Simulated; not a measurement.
**TaN/MgO/TaN: conductance against the thickness of the layer**

Wanted: T(E), the conductance and its decay constant for TaN/MgO/TaN. Both electrodes are TaN rock salt(111); the barrier is MgO rock salt(111) (O and Mg faces). In the first transport cell, after relaxation, the nearest pair of electrode and barrier is Ta–O at 1.93 Å, along the normal, at the lower face and Ta–Mg at 3.12 Å, at a slant, at the upper one. All share a net of side 3.005 Å, which strains the lower electrode by -3.9 % and the barrier by +0.0 %, against typed lattice constants near PBE's. The first steps treat the bulk electrodes alone.

Main program and level: unnamed code; PBE DFT, plane waves, PAW files, in the first sound run; inputs show where later runs differ.

## Step 1: The structure

It takes space group R-3m (No. 166, trigonal). Conventional cell: a = 3.005 Å, b = 3.005 Å, c = 7.862 Å, α = 90.00°, β = 90.00°, γ = 120.00°. Ta has 6 N at 2.17 Å nearest. N has 6 Ta at 2.17 Å nearest. Farther neighbours and most contacts between anions are not listed.

Coordinates:

```cif
data_structure
_symmetry_space_group_name_H-M 'R-3m:H'
_symmetry_Int_Tables_number 166
_cell_length_a 3.0050
_cell_length_b 3.0050
_cell_length_c 7.8621
_cell_angle_alpha 90.000
_cell_angle_beta 90.000
_cell_angle_gamma 120.000
_cell_volume 61.48
loop_
_atom_site_label
_atom_site_type_symbol
_atom_site_symmetry_multiplicity
_atom_site_Wyckoff_symbol
_atom_site_fract_x
_atom_site_fract_y
_atom_site_fract_z
_atom_site_occupancy
Ta1 Ta 3 a 0.00000 0.00000 0.00000 1
N1 N 3 b 0.33333 0.66667 0.16667 1
```

## Step 2: Layer spacing of the electrode

The electrode is held to the junction's net and relaxed along the normal; its spacing is used for the ideal lead layers.

input.yaml reads:

```yaml
crystal:
  lattice:
    - [3.005, 0.0, 0.0]
    - [-1.5025, 2.6024063384, 0.0]
    - [0.0, 0.0, 7.8621280941]
  atoms:
    - { symbol: Ta, position: [0.0, 0.0, 0.0] }
    - { symbol: "N", position: [0.3333333333, 0.6666666667, 0.1666666667] }
    - { symbol: Ta, position: [0.6666666667, 0.3333333333, 0.3333333333] }
    - { symbol: "N", position: [0.0, 0.0, 0.5] }
    - { symbol: Ta, position: [0.3333333333, 0.6666666667, 0.6666666667] }
    - { symbol: "N", position: [0.6666666667, 0.3333333333, 0.8333333333] }
kpoints:
  mp_grid: { grid: [18, 18, 4] }
scf:
  occupations: { method: fermi_dirac, width: 0.1 }
  max_iter: 150
hamiltonian:
  xc: pbe
relax:
  f_tol: 0.01
  max_steps: 40
  cell: { fix: [a, b, angles] }
```

Command:

```
$ dft run input.yaml --threads 4 --pin off --max-ram 12288MiB --backend cpu --events-out ev --progress --plain --runs-dir out
```

Numbers of over 12 decimals in the logs are rounded to 6 here.

What it wrote:

```text
Engine: dft, aarch64-unknown-linux-gnu
Pseudopotentials: kind: paw
Pseudopotential: Ta, paw, valence charge 13, recommended cutoff 420 eV (normal), Ta.paw
Pseudopotential: N, paw, valence charge 5, recommended cutoff 420 eV (normal), N.paw
Functional definition: PBE
  parameter kappa = 0.804
  parameter beta = 0.066725
  exchange = pbe_x(kappa = kappa, mu = beta*pi^2/3)
  correlation = pbe_c(beta = beta)
Crystal: 6 atoms, lattice volume = 61.484 Å³
Basis set: ecut = 420 eV, 1167 PW (Γ), exchange–correlation on 48×48×108 points (8 copies of the dense FFT grid, shifted against one another)
Bands: 33, of which v1, the nominal top of the filled ones, is band 27 counted from 1 (26 counted from 0)
Symmetry: 36 space group operations
Space group: R-3m (ITA 166), of the structure as read, at distance tolerance 3.9e-5 Å
k-points: 138 of 1296
Non-local potential: Ta, projectors of the file, l = 0: 3, l = 1: 2, l = 2: 2, l = 3: 1
Non-local potential: N, projectors of the file, l = 0: 2, l = 1: 2, l = 2: 1
PAW form: soft (Blöchl's): semilocal exchange-correlation on the pseudo side does not see the compensation charge
PAW one-centre angular grid: Ta, 590 points (default); XC on 64 Gauss nodes
PAW one-centre angular grid: N, 110 points (default); XC on 64 Gauss nodes
Initial density: superposition of atomic densities (neutral atoms: chi_scale 0, normalization atom), corrected by the library's trained network
Initial wavefunctions: pseudopotential atomic-orbital guess
Functional: x = pbe(κ = 0.804, μ = 0.219515), c = pbe(β = 0.066725)
SCF iter   1: F=—  HF=-30953.554553 eV  |F-HF|=—  |Δ(HF+E_count)|=         —  Δρ=2.39e-3  dr2=1.46e-3  ethr=1.77e-3  ⟨swp⟩=5.4  Hψ=40410  notcnv=0  defer=36
automatic band count: the SCF goes on with 39 bands, as 33 were too few: the levels above may hold too much charge
preconditioner: auto → Kerker (q_TF=auto, 2.670 Å⁻¹)  [metal: Δε(μ)=0.011 eV  Ē_g=11.359 eV  σ=0.100 eV  W_gap=0.03  n_scr=24 (ndim 8)  ℏωp=25.9 eV  f_vac=0.000  D(μ)=2.21/eV (n_scr^D=24)]
SCF iter   2: F=—  HF=-30953.554221 eV  |F-HF|=—  |Δ(HF+E_count)|=   3.32e-4  Δρ=1.34e-3  dr2=4.08e-4  ethr=2.71e-6  ⟨swp⟩=2.1  Hψ=10098  notcnv=0  defer=48
SCF iter   3: F=—  HF=-30953.554559 eV  |F-HF|=—  |Δ(HF+E_count)|=   3.38e-4  Δρ=2.00e-4  dr2=1.59e-5  ethr=7.55e-7  ⟨swp⟩=2.1  Hψ=7135  notcnv=0  defer=48
SCF iter   4: F=—  HF=-30953.554564 eV  |F-HF|=—  |Δ(HF+E_count)|=   5.79e-6  Δρ=7.72e-5  dr2=1.88e-6  ethr=2.95e-8  ⟨swp⟩=2.4  Hψ=7044  notcnv=0  defer=48
iter 5 did not close the SCF: its close was put off for the readings that it lacked (scf_convergence_deferred on its scf_iter line)
SCF iter   5: F=-30953.554564 eV  HF=-30953.554564 eV  |F-HF|=1.36e-9  |Δ(HF+E_count)|=   5.71e-8  Δρ=7.11e-6  dr2=2.09e-8  ethr=3.48e-9  ⟨swp⟩=2.4  Hψ=7843  notcnv=0  defer=48
SCF iter   6: F=-30953.554564 eV  HF=-30953.554564 eV  |F-HF|=6.18e-11  |Δ(HF+E_count)|=   2.91e-9  Δρ=1.65e-6  dr2=7.40e-10  ethr=3.87e-11  ⟨swp⟩=2.0  Hψ=16651  notcnv=0
SCF 1 converged in 6 iterations: F = -30953.554564 eV  dr2 = 7.40e-10
  greatest PAW one-centre occupation: 0.999 electrons in one spin orbital (limit 2), on the Ta atom at site 4 (counted from 0), in its partial waves of l = 0
relax step   1: F+E_penalty+E_count = -30953.55456437 eV  Δ(F+E_penalty+E_count) = +0.000e0 eV  max|allowed force component| = 5.774e-27 eV/Å  Δτ_max = 0.0000 Å  P = +18.721 GPa  Ω = 61.484 Å³  fix = [a, b, alpha, beta, gamma]  reactions: a +21.482, b +21.482 GPa  (6 SCF iters, dr2 threshold 1.00e-7 eV, accepted)
Crystal: 6 atoms, lattice volume = 63.486 Å³
Basis set: ecut = 420 eV, 1203 PW (Γ), exchange–correlation on 48×48×108 points (8 copies of the dense FFT grid, shifted against one another)
Bands: 39, of which v1, the nominal top of the filled ones, is band 27 counted from 1 (26 counted from 0)
Initial density: handed on by an earlier stage of this run
Initial wavefunctions: those handed on with the density
iter 1 solved again at ethr=6.16e-5 eV; its pass at ethr=3.10e-3 eV (dr2=3.32e-2 eV) is discarded
SCF iter   1: F=—  HF=-30953.631650 eV  |F-HF|=—  |Δ(HF+E_count)|=         —  Δρ=7.18e-3  dr2=3.48e-2  ethr=6.16e-5  ⟨swp⟩=1.2  Hψ=25021  notcnv=0
preconditioner: auto → Kerker (q_TF=auto, 2.656 Å⁻¹)  [metal: Δε(μ)=0.015 eV  Ē_g=11.012 eV  σ=0.100 eV  W_gap=0.04  n_scr=24 (ndim 8)  ℏωp=25.5 eV  f_vac=0.000  D(μ)=2.48/eV (n_scr^D=24)]
SCF iter   2: F=—  HF=-30953.624915 eV  |F-HF|=—  |Δ(HF+E_count)|=   6.74e-3  Δρ=3.56e-3  dr2=9.67e-3  ethr=6.16e-5  ⟨swp⟩=1.2  Hψ=5417  notcnv=0
SCF iter   3: F=—  HF=-30953.622018 eV  |F-HF|=—  |Δ(HF+E_count)|=   2.90e-3  Δρ=6.27e-4  dr2=3.20e-4  ethr=1.79e-5  ⟨swp⟩=2.3  Hψ=6870  notcnv=0
SCF iter   4: F=—  HF=-30953.621829 eV  |F-HF|=—  |Δ(HF+E_count)|=   1.88e-4  Δρ=1.33e-4  dr2=6.59e-6  ethr=5.93e-7  ⟨swp⟩=2.3  Hψ=7565  notcnv=0
iter 5 did not close the SCF: its close was put off for the readings that it lacked (scf_convergence_deferred on its scf_iter line)
SCF iter   5: F=-30953.621830 eV  HF=-30953.621830 eV  |F-HF|=1.65e-8  |Δ(HF+E_count)|=   2.10e-7  Δρ=1.85e-5  dr2=1.11e-7  ethr=1.22e-8  ⟨swp⟩=2.1  Hψ=7591  notcnv=0
SCF iter   6: F=-30953.621830 eV  HF=-30953.621830 eV  |F-HF|=9.93e-10  |Δ(HF+E_count)|=   3.79e-8  Δρ=2.25e-6  dr2=2.85e-9  ethr=2.06e-10  ⟨swp⟩=2.0  Hψ=17334  notcnv=0
SCF 2 converged in 6 iterations: F = -30953.621830 eV  dr2 = 2.85e-9
relax step   2: F+E_penalty+E_count = -30953.62182970 eV  Δ(F+E_penalty+E_count) = -6.727e-2 eV  max|allowed force component| = 5.842e-27 eV/Å  Δτ_max = 0.0000 Å  P = +6.618 GPa  Ω = 63.486 Å³  energy of the carried Pulay correction = -6.507e-3 eV  fix = [a, b, alpha, beta, gamma]  reactions: a +10.372, b +10.372 GPa  (6 SCF iters, dr2 threshold 6.00e-7 eV, accepted)
Crystal: 6 atoms, lattice volume = 63.360 Å³
iter 1 solved again at ethr=2.16e-7 eV; its pass at ethr=3.10e-3 eV (dr2=1.17e-4 eV) is discarded
SCF iter   1: F=—  HF=-30953.622749 eV  |F-HF|=—  |Δ(HF+E_count)|=         —  Δρ=4.24e-4  dr2=1.19e-4  ethr=2.16e-7  ⟨swp⟩=2.4  Hψ=21847  notcnv=0
preconditioner: auto → Kerker (q_TF=auto, 2.657 Å⁻¹)  [metal: Δε(μ)=0.003 eV  Ē_g=11.060 eV  σ=0.100 eV  W_gap=0.01  n_scr=24 (ndim 8)  ℏωp=25.6 eV  f_vac=0.000  D(μ)=2.49/eV (n_scr^D=24)]
SCF iter   2: F=—  HF=-30953.622633 eV  |F-HF|=—  |Δ(HF+E_count)|=   1.17e-4  Δρ=2.03e-4  dr2=3.09e-5  ethr=2.16e-7  ⟨swp⟩=1.5  Hψ=5498  notcnv=0
SCF iter   3: F=—  HF=-30953.622623 eV  |F-HF|=—  |Δ(HF+E_count)|=   9.59e-6  Δρ=4.16e-5  dr2=1.52e-6  ethr=5.72e-8  ⟨swp⟩=2.4  Hψ=6832  notcnv=0
iter 4 did not close the SCF: its close was put off for the readings that it lacked (scf_convergence_deferred on its scf_iter line)
SCF iter   4: F=-30953.622622 eV  HF=-30953.622622 eV  |F-HF|=1.83e-8  |Δ(HF+E_count)|=   4.56e-7  Δρ=1.02e-5  dr2=4.00e-8  ethr=2.81e-9  ⟨swp⟩=2.3  Hψ=7355  notcnv=0
iter 5 did not close the SCF: its close was put off for the readings that it lacked (scf_convergence_deferred on its scf_iter line)
SCF iter   5: F=-30953.622622 eV  HF=-30953.622622 eV  |F-HF|=1.13e-10  |Δ(HF+E_count)|=   4.59e-9  Δρ=1.34e-6  dr2=7.68e-10  ethr=7.42e-11  ⟨swp⟩=2.0  Hψ=7103  notcnv=0
SCF iter   6: F=-30953.622622 eV  HF=-30953.622622 eV  |F-HF|=7.28e-12  |Δ(HF+E_count)|=  1.02e-10  Δρ=1.38e-7  dr2=8.49e-12  ethr=1.42e-12  ⟨swp⟩=1.0  Hψ=13705  notcnv=0
SCF 3 converged in 6 iterations: F = -30953.622622 eV  dr2 = 8.49e-12
relax step   3: F+E_penalty+E_count = -30953.62262248 eV  Δ(F+E_penalty+E_count) = -7.928e-4 eV  max|allowed force component| = 5.316e-27 eV/Å  Δτ_max = 0.0000 Å  P = +7.321 GPa  Ω = 63.360 Å³  energy of the carried Pulay correction = -6.101e-3 eV  fix = [a, b, alpha, beta, gamma]  reactions: a +11.025, b +11.025 GPa  (6 SCF iters, dr2 threshold 6.00e-7 eV, accepted)
[...]
relax step   4: F+E_penalty+E_count = -30953.62266972 eV  Δ(F+E_penalty+E_count) = -4.723e-5 eV  max|allowed force component| = 2.046e-27 eV/Å  Δτ_max = 0.0000 Å  P = +7.397 GPa  Ω = 63.346 Å³  energy of the carried Pulay correction = -6.058e-3 eV  fix = [a, b, alpha, beta, gamma]  reactions: a +11.096, b +11.096 GPa  (6 SCF iters, dr2 threshold 1.87e-8 eV, accepted)
[...]
relax step   5: F+E_penalty+E_count = -30953.63057492 eV  Δ(F+E_penalty+E_count) = -7.905e-3 eV  max|allowed force component| = 6.626e-28 eV/Å  Δτ_max = 0.0000 Å  P = +7.574 GPa  Ω = 63.346 Å³  fix = [a, b, alpha, beta, gamma]  reactions: a +11.192, b +11.192 GPa  stress off target by 3.39e-1 GPa on what of the cell is left free  SCF on the basis re-selected at this cell (its energy is not comparable with the rows above)  (6 SCF iters)
[...]
relax step   6: F+E_penalty+E_count = -30953.63046378 eV  Δ(F+E_penalty+E_count) = +1.111e-4 eV  max|allowed force component| = 2.601e-27 eV/Å  Δτ_max = 0.0000 Å  P = +7.283 GPa  Ω = 63.399 Å³  energy of the carried Pulay correction = -1.681e-4 eV  fix = [a, b, alpha, beta, gamma]  reactions: a +10.921, b +10.921 GPa  (6 SCF iters, dr2 threshold 2.87e-7 eV, accepted)
iter 1 solved again at ethr=4.62e-8 eV; its pass at ethr=3.10e-3 eV (dr2=2.49e-5 eV) is discarded
SCF iter   1: F=—  HF=-30953.630586 eV  |F-HF|=—  |Δ(HF+E_count)|=         —  Δρ=5.49e-6  dr2=3.00e-9  ethr=4.62e-8  ⟨swp⟩=3.1  Hψ=35387  notcnv=0
eigensolver tolerance schedule: the retry pair's looser diagonalisation over-reported the residual by 8309.55 of it (diagonalisation noise at 0.14 of the residual, at the tolerance the schedule requests for it); recorded, not acted on — ethr = c·dr2/N_el stays at c = 1.0e-1
preconditioner: auto → Kerker (q_TF=auto, 2.656 Å⁻¹)  [metal: Δε(μ)=0.008 eV  Ē_g=11.051 eV  σ=0.100 eV  W_gap=0.02  n_scr=24 (ndim 8)  ℏωp=25.5 eV  f_vac=0.000  D(μ)=2.49/eV (n_scr^D=24)]
SCF iter   2: F=—  HF=-30953.630615 eV  |F-HF|=—  |Δ(HF+E_count)|=   2.91e-5  Δρ=2.65e-6  dr2=5.12e-10  ethr=5.55e-12  ⟨swp⟩=3.0  Hψ=10753  notcnv=0
iter 3 did not close the SCF: its close was put off for the readings that it lacked (scf_convergence_deferred on its scf_iter line)
SCF iter   3: F=-30953.630615 eV  HF=-30953.630615 eV  |F-HF|=9.82e-11  |Δ(HF+E_count)|=   1.27e-9  Δρ=5.76e-7  dr2=2.82e-11  ethr=1.00e-12  ⟨swp⟩=2.0  Hψ=7180  notcnv=0
iter 4 did not close the SCF: its close was put off for the readings that it lacked (scf_convergence_deferred on its scf_iter line)
SCF iter   4: F=-30953.630615 eV  HF=-30953.630615 eV  |F-HF|=7.28e-12  |Δ(HF+E_count)|=  7.64e-11  Δρ=4.91e-8  dr2=5.11e-13  ethr=1.00e-12  ⟨swp⟩=1.0  Hψ=5382  notcnv=0
iter 5 did not close the SCF: its close was put off for the readings that it lacked (scf_convergence_deferred on its scf_iter line)
SCF iter   5: F=-30953.630615 eV  HF=-30953.630615 eV  |F-HF|=1.46e-11  |Δ(HF+E_count)|=  7.28e-12  Δρ=6.60e-9  dr2=1.34e-14  ethr=1.00e-12  ⟨swp⟩=1.0  Hψ=5382  notcnv=0
iter 6 did not close the SCF: its close was put off for the readings that it lacked (scf_convergence_deferred on its scf_iter line)
SCF iter   6: F=-30953.630615 eV  HF=-30953.630615 eV  |F-HF|=1.09e-11  |Δ(HF+E_count)|=  7.28e-12  Δρ=1.27e-9  dr2=1.06e-15  ethr=1.00e-12  ⟨swp⟩=1.0  Hψ=5382  notcnv=0
SCF iter   7: F=-30953.630615 eV  HF=-30953.630615 eV  |F-HF|=7.28e-12  |Δ(HF+E_count)|=    0.00e0  Δρ=2.95e-10  dr2=1.75e-17  ethr=1.00e-12  ⟨swp⟩=1.0  Hψ=11318  notcnv=0
SCF 7 converged in 7 iterations: F = -30953.630615 eV  dr2 = 1.75e-17
relax step   7: F+E_penalty+E_count = -30953.63061476 eV  Δ(F+E_penalty+E_count) = -1.510e-4 eV  max|allowed force component| = 2.308e-28 eV/Å  Δτ_max = 0.0000 Å  P = +7.285 GPa  Ω = 63.399 Å³  fix = [a, b, alpha, beta, gamma]  reactions: a +10.921, b +10.921 GPa  stress off target by 1.16e-2 GPa on what of the cell is left free  SCF on the basis re-selected at this cell (its energy is not comparable with the rows above)  (7 SCF iters)
basis re-selected at this cell: Δ(F+E_penalty+E_count) = -1.510e-4 eV, ΔP = +0.002 GPa vs the last step (what re-selecting the basis moved, of the pressure what is left beyond the Pulay correction that the steps carried, after the strain that the cell walked since its last selection, with what the two solves' SCF thresholds leave and, on support functions, any second-order correction that the steps lacked; it is no m [...]
SCF converged after 7 iterations
Free energy (F): -30953.630615 eV
Harris-Foulkes:  -30953.630615 eV  (|F-HF|=7.28e-12)
Internal energy: -30953.548353 eV  (E = F + TS)
E sigma→0 (E₀):  -30953.589484 eV
Entropy (-TS):   -0.082261 eV (-13.710 meV/atom)
Fermi energy:    21.723015 eV
--- Per-component energies (eV) ---
  E_band       = -125.211342
  E_kinetic    = 1505.471334
  E_local      = -1735.871730  (includes V_loc(G=0)·N_el)
  E_nonlocal   = 180.506566
  E_hartree    = 586.093421
  E_xc         = -841.158753
  E_vxc        = -848.978132  (∫ρ·V_xc dr)
  E_paw        = -25573.327572  (= ΣΔE_a)
  E_vpaw       = -398.526919  (= ΣTr[D̂ρ^β])
  E_aug_tail   = 0.000697  (compensation charges beyond the density's cutoff)
  E_ewald      = -5075.262316
  E_smearing   = -0.082261  (= −TS)
  E_closure    = 0.000000  (closes the sum)
  Σ components = -30953.630615   (vs F -30953.630615, Δ=0.00e0)
--- Forces (eV/Å), atoms counted from 1 ---
  atom   1  Ta     0.00000000     0.00000000     0.00000000
  atom   2  N      0.00000000     0.00000000     0.00000000
  atom   3  Ta     0.00000000    -0.00000000     0.00000000
  atom   4  N      0.00000000     0.00000000     0.00000000
  atom   5  Ta     0.00000000     0.00000000     0.00000000
  atom   6  N      0.00000000    -0.00000000    -0.00000000
  max |Σ_I F_I| component: 5.93e-28 eV/Å
--- Stress (GPa, compression-positive) ---
       10.921187       0.000000       0.000000
        0.000000      10.921187      -0.000000
        0.000000      -0.000000       0.011626
  P = ⅓ Tr σ = 7.2847 GPa (72.847 kbar)
--- Relaxed structure (5 steps of the walk, 5 accepted, 2 SCFs on fresh bases) ---
  F+E_penalty+E_count = -30953.63061476 eV   max|allowed force component| = 2.308e-28 eV/Å   (the final SCF, on the basis selected at the relaxed cell)
  cell:  # Å, volume = 63.3991 Å³
    - [3.005000, 0, 0]
    - [-1.502500, 2.602406, 0]
    - [0, 0, 8.107061]
  atoms:
    - { symbol: Ta, position: [0, 0, 0] }
    - { symbol: N, position: [0.333333, 0.666667, 0.166667] }
    - { symbol: Ta, position: [0.666667, 0.333333, 0.333333] }
    - { symbol: N, position: [0, 0, 0.500000] }
    - { symbol: Ta, position: [0.333333, 0.666667, 0.666667] }
    - { symbol: N, position: [0.666667, 0.333333, 0.833333] }
```

Run time: 26 s. Hardware: 4 threads of Arm Neoverse V1, shared host; peak memory 0.57 GiB.

Relaxation path:

```tsv
step	energy less that of the first step (eV)	largest force component (eV/Å)	pressure (GPa)	volume (Å³)
1	0.0000	0.0000	18.72	61.48
2	-0.0673	0.0000	6.62	63.49
3	-0.0681	0.0000	7.32	63.36
4	-0.0681	0.0000	7.40	63.35
5*	-0.0760	0.0000	7.57	63.35
6	-0.0759	0.0000	7.28	63.40
7*	-0.0761	0.0000	7.28	63.40
```

Relaxation steps marked * repeat the geometry before them on a plane-wave basis chosen anew for their cell, so energy and pressure can jump there.

Forces are held to the 36 operations that the run works with; a distortion that breaks them can't arise in this run.

```tsv
conventional cell, symmetrised	before	after	change
a (Å)	3.005	3.005	+0.0 %
b (Å)	3.005	3.005	+0.0 %
c (Å)	7.862	8.107	+3.1 %
volume (Å³/atom)	10.25	10.57	+3.1 %
```

The relaxed structure:

```xyz
6
Lattice="3.0050 0.0000 0.0000 -1.5025 2.6024 0.0000 0.0000 0.0000 8.1071" Properties=species:S:1:pos:R:3 pbc="T T T"
Ta    0.0000    0.0000    0.0000
N     0.0000    1.7349    1.3512
Ta    1.5025    0.8675    2.7024
N     0.0000    0.0000    4.0535
Ta    0.0000    1.7349    5.4047
N     1.5025    0.8675    6.7559
```

This step gave:

| Property | Result |
| --- | --- |
| free energy | -30953.6306 eV |
| Fermi energy | 21.72 eV |
| pressure | 7.285 GPa |

(Part 1 of 7 ends here.)

[Logs are printed without paths, hosts, clocks, repeated set-up lines and the standing remarks that a program may print on its own settings, such as how far it seeks lower states.]

[Hosts, paths, dates, database ids (printed as entryN), source tags and the programs' standing remarks are cut or masked in the printed files.]
